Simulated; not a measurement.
## BaLiF3: the change of phonon heat capacity and phonon entropy with temperature

Harmonic vibrational free energy, entropy and heat capacity at constant volume, per atom, from the force constants of a q mesh, imaginary modes left out; plane waves with PAW datasets, Gamma-centred k mesh. The results are calculated, by an electronic-structure code.

Structure of every row (space group Pm-3m, No. 221):
```
BaLiF3
1.0
      4.0357     0.0000     0.0000
      0.0000     4.0357     0.0000
      0.0000     0.0000     4.0357
Ba Li F
1 1 3
Direct
  0.00000 0.00000 0.00000
  0.50000 0.50000 0.50000
  0.00000 0.50000 0.50000
  0.50000 0.00000 0.50000
  0.50000 0.50000 0.00000
```

Settings of every row: functional PBE; dispersion none; spin none; wave cutoff 420 eV; k mesh 6x6x6; occupations fixed; smearing width 0 eV; pressure 0 GPa; phonon method linear response; q mesh 2x2x2.

Limits: coarse q mesh; no spin-orbit coupling, which can matter with elements this heavy; the cell comes from a prototype or a list of computed structures and needn't be the stable phase.

```csv
row,temperature (K),phonon heat capacity (kB/atom),phonon entropy (kB/atom),phonon free energy (meV/atom)
1,200,2.368,2.43,22.8
2,300,2.678,3.458,-2.8
3,400,?,?,?
4,500,2.875,4.884,-75.6
5,600,2.912,5.411,-120
6,700,2.935,5.862,-168.7
7,800,2.95,6.255,-220.9
8,900,2.96,6.603,-276.3
9,1000,2.967,6.915,-334.6
```

Question: what phonon heat capacity and phonon entropy should row 3 give?

Worked fit of phonon heat capacity. At high temperature a harmonic heat capacity falls short of its limit by a term in 1/T², so take t = (100 K / T)². The shown rows have t = 0.25, 0.11111, 0.04, 0.02778, 0.02041, 0.01562, 0.01235, 0.01. Least squares give phonon heat capacity = 2.9987 − 3.1815 × t + 2.636 × t² kB/atom; a straight line predicts inner rows, each left out in turn, worse (root mean square 0.015 against 0.00086 kB/atom). The rows lie off it by 0.000, 0.000, -0.001, 0.000, 0.000, 0.000, 0.000, 0.000. The constant, 2.9987 kB/atom, is to be held against the harmonic limit of 3 k_B an atom. The withheld row has t = 0.0625, so the fit gives 2.9987 − 3.1815 × (0.0625) + 2.636 × (0.0625)² = 2.810 kB/atom.

The calculation gave 2.809 kB/atom. The fit lies 0.001 kB/atom (0.17 % of the column's range) above it, one unit of the last digit.

Worked fit of phonon entropy. Entropy rises as the heat capacity times the change of ln T, so take t = ln(T / 300 K). The shown rows have t = -0.4055, 0, 0.5108, 0.6931, 0.8473, 0.9808, 1.0986, 1.204. Least squares give phonon entropy = 3.4769 + 2.66969 × t + 0.16095 × t² kB/atom; a straight line predicts inner rows, each left out in turn, worse (root mean square 0.04 against 0.013 kB/atom). The rows lie off it by 0.009, -0.019, 0.001, 0.006, 0.008, 0.005, -0.001, -0.010 (root mean square 0.0091 kB/atom), a smooth pattern that one more power would take up: the form is only approximate. The slope at t = 0, 2.67 kB/atom, estimates the heat capacity at 300 K. The withheld row has t = 0.2877, so the fit gives 3.4769 + 2.66969 × (0.2877) + 0.16095 × (0.2877)² = 4.258 kB/atom.

The calculation gave 4.249 kB/atom. The fit lies 0.009 kB/atom (0.2 % of the column's range) above it; its largest miss of a shown row is 0.019 kB/atom.

The other values of row 3: phonon free energy -36.2 meV/atom.

Time and hardware: the PBE phonon run behind this took 4.1 min (wall time) on one thread of Arm Neoverse V2, with a peak memory of 0.76 GiB. Launch command: `dft run input.yaml --threads 1 --pin off --max-ram 2048MiB --backend cpu --events-out ev --progress --plain --runs-dir out`. The host was shared with other jobs. The program was a development build.
